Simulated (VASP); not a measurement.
A run of VASP 6.6.1 is set up as follows.

File INCAR:

```
PREC = Accurate ; ENCUT = 520
EDIFF = 1E-7 ; ISMEAR = 1
SIGMA = 0.1 ; LREAL = F
LASPH = T ; NELM = 120
ALGO = Fast ; ISIF = 2
LWAVE = F ; LCHARG = F
LDIPOL = T ; IDIPOL = 3
DIPOL = 0.5 0.5 0.500 ; GGA = PE
IBRION = 2 ; NSW = 90
EDIFFG = -0.01 ; KPAR = 2
```

File KPOINTS:

```
regular mesh
0
Gamma
  13 13 1
```

File POSCAR:

```
VN
1.0
    2.9124880100      0.0000000000      0.0000000000
    0.0000000000      2.9124880100      0.0000000000
    0.0000000000      0.0000000000     11.1783200000
V N
4 4
Direct
    0.0000000000      0.0000000000      0.2236472000
    0.5000000000      0.5000000000      0.4078824000
    0.0000000000      0.0000000000      0.5921176000
    0.5000000000      0.5000000000      0.7763528000
    0.5000000000      0.5000000000      0.2236472000
    0.0000000000      0.0000000000      0.4078824000
    0.5000000000      0.5000000000      0.5921176000
    0.0000000000      0.0000000000      0.7763528000
```

Potentials or basis: VASP PAW PBE potentials, release 64 (V_sv, N).

Run with:

```sh
$ cat potpaw_PBE.64/V_sv/POTCAR potpaw_PBE.64/N/POTCAR > POTCAR
$ mpirun -np 2 vasp_std > vasp.out
```

Question: Predict the energy gained by relaxing.

Answer: 73.7 meV/atom.

Question: Estimate the band gap on the k mesh.

Answer: None (metal or under the smearing width).

Step by step:
| step | energy change (eV) | largest force (eV/Å) | pressure (GPa) |
| --- | --- | --- | --- |
| 1 | 0.0000 | 2.1910 | -9.07 |
| 2 | -0.4874 | 0.5869 | -6.89 |
| 3 | -0.4945 | 0.7849 | -6.40 |
| 4 | -0.5609 | 0.4405 | -7.15 |
| 5 | -0.5823 | 0.2504 | -7.91 |
| 6 | -0.5824 | 0.2355 | -7.85 |
| 7 | -0.5860 | 0.1402 | -8.33 |
| 8 | -0.5863 | 0.1044 | -8.22 |
| 9 | -0.5880 | 0.0643 | -8.27 |
| 10 | -0.5883 | 0.0759 | -8.29 |
| 11 | -0.5891 | 0.0418 | -8.58 |
| 12 | -0.5894 | 0.0046 | -8.91 |

Caveat: the run has no spin polarisation. With open d or f shells a metallic result of PBE can be an artefact of self-interaction; +U or a hybrid may open a gap.

Time and hardware: the PBE relaxation behind this (8 atoms in its input) took 9 min (wall time) on 2 MPI ranks of Intel Xeon Platinum 8488C (Sapphire Rapids). The host was shared with other jobs, which can slow a run.
